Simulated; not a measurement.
Method: DFT PBE, scalar-relativistic, plane waves, PAW. Cutoff 420 eV, Γ-centred meshes of about 0.25 Å⁻¹ or finer for metals and 0.3 Å⁻¹ for insulators (2π included), Gaussian smearing. No spin polarisation.

Temperature and zero-point effects are left out.

Compare these two cells of Be3Te4, each relaxed at this level.

A. Space group Pmn2_1 (No. 31), orthorhombic, a = 6.717 Å, b = 7.420 Å, c = 6.857 Å. Be on a site of symmetry m is surrounded by 4 Te at 2.43–2.47 Å; Be on a site of symmetry 1 has 4 Te at 2.42–2.49 Å; around Te on a site of symmetry m lie 3 Be at 2.46–2.49 Å; around Te on a site of symmetry 1 lie 3 Be at 2.42–2.47 Å; Te on a second site of symmetry m is surrounded by 3 Be at 2.43–2.47 Å.

B. Space group I-42m (No. 121), tetragonal, a = 5.402 Å, c = 11.854 Å. Around Be on a site of symmetry -4 lie 4 Te at 2.41 Å; Be on a site of symmetry -42m has 4 Te at 2.46 Å; Te has 3 Be at 2.41–2.46 Å.

Question: Which would you expect to be lower, and how large is the difference?

Answer: They are level within the accuracy (4 meV/atom apart, with B the lower in these runs). A has space group Pmn2_1 (No. 31), 24.4 Å³/atom and no gap on its mesh; B has space group I-42m (No. 121), 24.7 Å³/atom and no gap. Both come from trial cells of a structure search, whose lowest cell (Pmm2, 26.6 Å³/atom) lies 62 meV/atom below the lower of the two.

For metals, differences of a few meV/atom aren't resolved. Spin–orbit coupling, which can matter for Te, is left out. With atoms moved at random, B came back. A had no clear such test and can be a saddle point. Some types were kept out of the candidates beforehand, so the set may lack a known form.

The near-degeneracy of the two cells fits their similar local bonding: the shortest Be–Te contacts span 2.42–2.49 Å in A and 2.41–2.46 Å in B, and the volumes are almost equal. The arrangements therefore differ mainly beyond the first neighbours, where the energy cost is probably small.

The missing gap follows from the electron count. With beryllium as Be²⁺, there are too few electrons to fill the Te 5p shells of isolated telluride ions, which leaves holes at the top of a mainly Te-derived valence band. Te–Te bonding could remove these holes by pushing antibonding p states above the Fermi level. Such bonding may help to stabilise the Pmm2 cell, 62 meV/atom below B, though its larger volume alone doesn't establish this. Neither A nor B is thus the ground state at this composition, and the comparison leaves open whether any of these cells would survive against separation into BeTe and tellurium.

Cost: 3 of the runs behind this (PBE cell relaxation; inputs of 7 to 14 atoms) took 2.2 to 14 min of wall time each, on 1 to 4 threads of AMD EPYC 7R43 (Zen 3). Launch command of the longest: `dft run input.yaml --threads 1 --pin off --max-ram 2560MiB --backend cpu --events-out ev --progress --plain --runs-dir out`. The hosts were shared, so the times are rough. The program was a development build.
